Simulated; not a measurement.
CdO built on the 4H polytype prototype was relaxed with 4 functionals, cell and atoms free, the symmetry of the start kept (meshes: PBE 12×12×2, r2SCAN 12×12×2, PBEsol 12×12×2, LDA 12×12×2). Values at 0 K without nuclear motion; spin polarisation is off, and the phase may be a hypothetical one.

The PBEsol result:
Space group P6_3mc (No. 186). a = 3.592 Å, b = 3.592 Å, c = 11.541 Å, α = 90.00°, β = 90.00°, γ = 120.00°

| atom | site | symmetry | x | y | z |
| --- | --- | --- | --- | --- | --- |
| Cd | 2a | 3m. | 0.0000 | 0.0000 | 0.9985 |
| Cd | 2b | 3m. | 0.3333 | 0.6667 | 0.2488 |
| O | 2a | 3m. | 0.0000 | 0.0000 | 0.1891 |
| O | 2b | 3m. | 0.3333 | 0.6667 | 0.4386 |

Space group P6_3mc (No. 186), hexagonal; a = 3.592 Å, c = 11.541 Å in the conventional setting, 16.12 Å³ an atom. Around Cd lie 4 O at 2.19–2.20 Å; around Cd lie 4 O at 2.19 Å; around O lie 4 Cd at 2.19–2.20 Å; around O lie 4 Cd at 2.19 Å.

Task: Order the functionals by the relaxed volume, smallest first.
A. PBEsol
B. PBE
C. r2SCAN
D. LDA

Result: D (15.51 Å³/atom), A (16.12 Å³/atom), C (16.30 Å³/atom), B (16.91 Å³/atom).

Task: What lattice does LDA give?

Result: a = 3.547 Å, c = 11.387 Å; the volume differs by -3.8 % from PBEsol's. Around Cd lie 4 O at 2.16–2.17 Å; around Cd lie 4 O at 2.16 Å; around O lie 4 Cd at 2.16–2.17 Å (further sites aren't listed).

Task: What lattice does r2SCAN give?

Result: a = 3.608 Å, c = 11.569 Å; the volume differs by +1.2 % from PBEsol's. Around Cd lie 4 O at 2.19–2.21 Å; around Cd lie 4 O at 2.19–2.20 Å; around O lie 4 Cd at 2.19–2.21 Å (further sites aren't listed).

Task: Held at the r2SCAN cell, what mean stress do LDA and PBE find, and does its sign point to their own minimum?

Result: Yes. LDA -5.27 GPa, and its relaxed volume is -4.9 % from r2SCAN's; PBE +3.70 GPa, and its relaxed volume is +3.7 % from r2SCAN's. Compression counts positive, so a positive stress asks for a larger cell.

Wall times with 8 atoms in the input: LDA single point, 6.2 s; PBE band structure, 9.2 s; PBEsol relaxation, 28 s; LDA relaxation, 32 s; PBE relaxation, 38 s; r2SCAN relaxation, 38 s. They ran on 4 threads of Intel Xeon Platinum 8488C (Sapphire Rapids). Launch command: `dft run input.yaml --threads 4 --pin off --max-ram 7372MiB --backend cpu --events-out ev --progress --plain --runs-dir out`. The times give a sense of scale, and aren't a controlled comparison. The hosts were shared with other jobs. The program was a development build.
